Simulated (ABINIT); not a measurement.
Runs of ABINIT 10.8.3 (patched build) on ZrWN2. It takes space group P-6m2 (No. 187, hexagonal). The conventional cell has a = 2.955 Å, b = 2.955 Å, c = 5.956 Å, α = 90.00°, β = 90.00°, γ = 120.00°. Zr (site symmetry -6m2) has 6 N at 2.38 Å as nearest neighbours. W (site symmetry -6m2) has 6 N at 2.16 Å as nearest neighbours. Around N (site symmetry 3m) lie 3 W at 2.16 Å and 3 Zr at 2.38 Å. The cell was built by a generator and needn't be a form met in nature.

| level | potentials or basis | cell | cutoff (eV) | gap on the mesh (eV) | pressure (GPa) | largest force (eV/Å) |
| --- | --- | --- | --- | --- | --- | --- |
| PBE | PseudoDojo NC SR PBE v0.4 stringent | as given | 1143 | none | 0.3 | 0.05 |
| LDA | PseudoDojo NC SR LDA v0.4.1 standard | as given | 952 | none | -15.1 | (a) |
| PBE | PseudoDojo NC SR PBE v0.4.1 standard | cell strained at random | 1143 | none | 1.0 | 0.24 |
| PBEsol | PseudoDojo NC SR PBEsol v0.4.1 standard | atoms moved at random | 980 | none | -7.8 | 1.43 |

Alike in all rows: task single point; no spin polarisation; k mesh 8 × 8 × 4; smearing fermi-dirac 0.05 eV.

Problem. Estimate the missing entries.

Solution. (a) 0.27.

Caveats: so large a pressure means that the cell lies far from this level's equilibrium, or that cutoff or potentials fall short (some runs); the cutoff is short for stress, so the pressure is rough (some runs).

A k mesh can miss the band edges, and the runs leave out spin-orbit coupling on W, Zr.

A gap of «none» marks a metal or a gap under the smearing width.

Wall time of the runs with 4 atoms in the input: LDA single point, 99 s; PBE single point (2 runs), 3.5 to 6.9 min each; PBEsol single point, 6.6 min. They ran on one thread of various AMD EPYC, Arm Neoverse and Intel Xeon processors. Launch command: `abinit run.abi > log 2>&1`. This isn't a like-for-like benchmark. The hosts were shared with other jobs.
